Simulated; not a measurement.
**Levels of theory for Al4Sb3N (ordering on zincblende)**

All numbers come from an electronic-structure code. The calculation is non-magnetic, and the structure need not be a phase that has been made.

Al4Sb3N as one 8-atom ordering (Amm2) on the zincblende lattice, relaxed with r2SCAN. The symmetry is Amm2 (No. 38, orthorhombic); a = 4.003 Å, b = 8.232 Å, c = 11.364 Å in the conventional setting, 23.41 Å³ an atom. N is surrounded by 4 Al at 1.94–2.23 Å; Sb is surrounded by 4 Al at 2.54–2.78 Å; Sb is surrounded by 4 Al at 2.57–2.70 Å; Al is surrounded by 2 N at 2.23 Å and 2 Sb at 2.78 Å; Al is surrounded by 1 N at 1.94 Å and 3 Sb at 2.66–2.70 Å; Al is surrounded by 4 Sb at 2.54–2.57 Å.

```
N Sb Al
1.0
     4.00316    0.00000    0.00000
     0.00000    4.11581    5.68215
     0.00000   -4.11581    5.68215
N Sb Al
1 3 4
Direct
  0.00000 0.00521 0.00521
  0.50000 0.98818 0.50616
  0.50000 0.50616 0.98818
  0.00000 0.51163 0.51163
  0.50000 0.91864 0.91864
  0.00000 0.90450 0.29630
  0.00000 0.29630 0.90450
  0.50000 0.36938 0.36938
```

Relaxed lattice by functional, symmetry kept:

| functional | k mesh | a (Å) | b (Å) | c (Å) | volume (Å³/atom) |
| --- | --- | --- | --- | --- | --- |
| PBE | 6×4×4 | 4.011 | 8.294 | 11.471 | 23.85 |
| r2SCAN | 6×4×4 | 4.003 | 8.232 | 11.364 | 23.41 |

Band edges at fixed r2SCAN geometry:

| level | k mesh | gap (eV) | kind | edges | least direct gap (eV) | rough cost |
| --- | --- | --- | --- | --- | --- | --- |
| PBE | 6×4×4 | none (overlap 0.64) | – | – | – | 60 core-seconds |
| PBE+SOC | 6×4×4 | none (overlap 0.61) | – | – | – | 3 core-minutes |
| r2SCAN | 6×4×4 | none (overlap 0.68) | – | – | – | 50 core-seconds |

All runs use a smearing of 0.02 eV.
Wave cutoffs: 420 eV, 500 eV (r2SCAN).
Points off the special ones are mesh points or PBE's searched band edges, reused at the other levels.
Costs come from shared machines and give only the order; PBE's includes the band path. The runs had 4 threads of Arm Neoverse V2, with other jobs on the host.

With r2SCAN the bands overlap by 0.68 eV (counted from 1, band 31 peaks at Γ and band 32 bottoms out at Γ–Z (0.40 of the way from Γ)): no gap. PBE+SOC gives no gap: the lowest nominally empty band dips 0.61 eV below the top of the last filled one (its bottom at Γ–Z (0.40 of the way from Γ), the top at Γ), so the cell is a metal or semimetal at this level.

No level opens a gap, but no hybrid is among them, and semilocal functionals can close a real gap.

Only the levels marked +SOC include spin-orbit coupling.
